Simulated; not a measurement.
Crystal: TiAs.

```
Ti As
1.0
     3.58633    0.00000    0.00000
     0.00000    3.58633    0.00000
     0.00000    0.00000    2.80932
Ti As
1 1
Direct
  0.00000 0.00000 0.00000
  0.50000 0.50000 0.00000
```

The cell was built by a generator and needn't be a form met in nature.

```yaml
Program: an electronic-structure code
Task: relaxation of cell and atoms
Functional: LDA
Potentials_or_basis: built-in PAW
Cutoff: "420 eV (not typed: the program's choice for these potentials)"
k_mesh: 8 × 8 × 9
Occupations: fermi-dirac, width 0.05 eV
Spin: no spin polarisation
Hubbard_terms: Ti d U = 6 eV
```

At the start: volume 18.07 Å³/atom.

Task: How do energy, volume and symmetry change on relaxing?

Result: It ends after 8 steps and the volume is 21.09 Å³/atom (+16.7 %); space group P4/mmm (No. 123, to 0.05 Å).

Step by step:
| step | energy change (eV) | largest force (eV/Å) | volume (Å³) |
| --- | --- | --- | --- |
| 1 | 0.0000 | 0.0000 | 36.13 |
| 2 | -0.1896 | 0.0000 | 39.23 |
| 3 | -0.2349 | 0.0000 | 42.09 |
| 4 | -0.2357 | 0.0000 | 42.02 |
| 5 | -0.2357 | 0.0000 | 42.03 |
| 6 | -0.2409 | 0.0000 | 42.03 |
| 7 | -0.2411 | 0.0000 | 42.18 |
| 8 | -0.2411 | 0.0000 | 42.18 |

Final structure:
```
Ti As
1.0
     3.72146    0.00000    0.00000
     0.00000    3.72146    0.00000
     0.00000    0.00000    3.04578
Ti As
1 1
Cartesian
  0.0000 0.0000 0.0000
  1.8607 1.8607 0.0000
```

Caveat: the volume moved by over 15 %; the plane-wave basis is chosen anew once the cell has moved, so the energies of steps on either side of that aren't comparable; U without spin polarisation on a metal has little footing; the PAW data sets come from PBE, with cores solved anew for the run's functional, which leaves a small shift of forces and pressure; the U is typed as a test and isn't derived for this compound.

Time and hardware: the LDA+U cell relaxation behind this (2 atoms in its input) needed 34 s on 2 threads of Intel Xeon Platinum 8259CL (Skylake/Cascade Lake), with a peak memory of 0.46 GiB. The command was `dft run input.yaml --threads 2 --pin off --max-ram 5632MiB --backend cpu --events-out ev --progress --plain --runs-dir out`. The host was shared, so the time is rough. The program was a development build.
